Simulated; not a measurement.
**Structure optimisation: gallium, diamond**

Theory: DFT, BLYP, plane waves (420 eV) with PAW, scalar-relativistic. (PAW data from PBE, frozen cores regenerated.)

k-point mesh 9×9×9, Fermi-Dirac smearing 0.1 eV, no spin polarisation. Cell and atoms relax.

Starting structure:

```yaml
crystal:
  lattice:
    - [0.0, 2.9796103622, 2.9796103622]
    - [2.9796103622, 0.0, 2.9796103622]
    - [2.9796103622, 2.9796103622, 0.0]
  atoms:
    - { symbol: Ga, position: [0.125, 0.125, 0.125] }
    - { symbol: Ga, position: [0.875, 0.875, 0.875] }
hamiltonian:
  xc: blyp
  pseudopotentials:
    kind: paw
    paw:
      Ga: "pseudopotentials/Ga.paw"
basis:
  ecutwfc: 420
  fft_grid_basis: typed
kpoints:
  mp_grid: { grid: [9, 9, 9], shift: [0, 0, 0] }
magnetization:
  spin_polarized: false
scf:
  occupations: { method: fermi_dirac, width: 0.1 }
relax:
  max_steps: 60
  f_tol: 0.01
  cell: {}
output:
  write_density: true
  write_potential: true
  elf: true
  volumetric_format: npy
```

Problem. What cell does the relaxation end in?

Solution. Fd-3m with a = 6.045 Å; 27.61 Å³ per atom against 26.45 at the start (4.4 %).

Problem. How much energy does the relaxation gain?

Solution. 4.7 meV per atom.

Path of the relaxation (the plane waves are chosen anew near the end, which can shift the energy a little):

```tsv
step	E − E(final) (meV/atom)	V (Å³/atom)	P (GPa)	max force (eV/Å)
0	4.71	26.453	1.32	0.000
1	0.87	27.151	0.51	0.000
2	0.14	27.614	0.04	0.000
3	0.00	27.614	0.04	0.000
```

Time and hardware: the BLYP relaxation behind this (2 atoms in its input) took 4.7 s of wall time on 2 threads of Arm Neoverse V1. The host was shared with other jobs. The program was a development build.
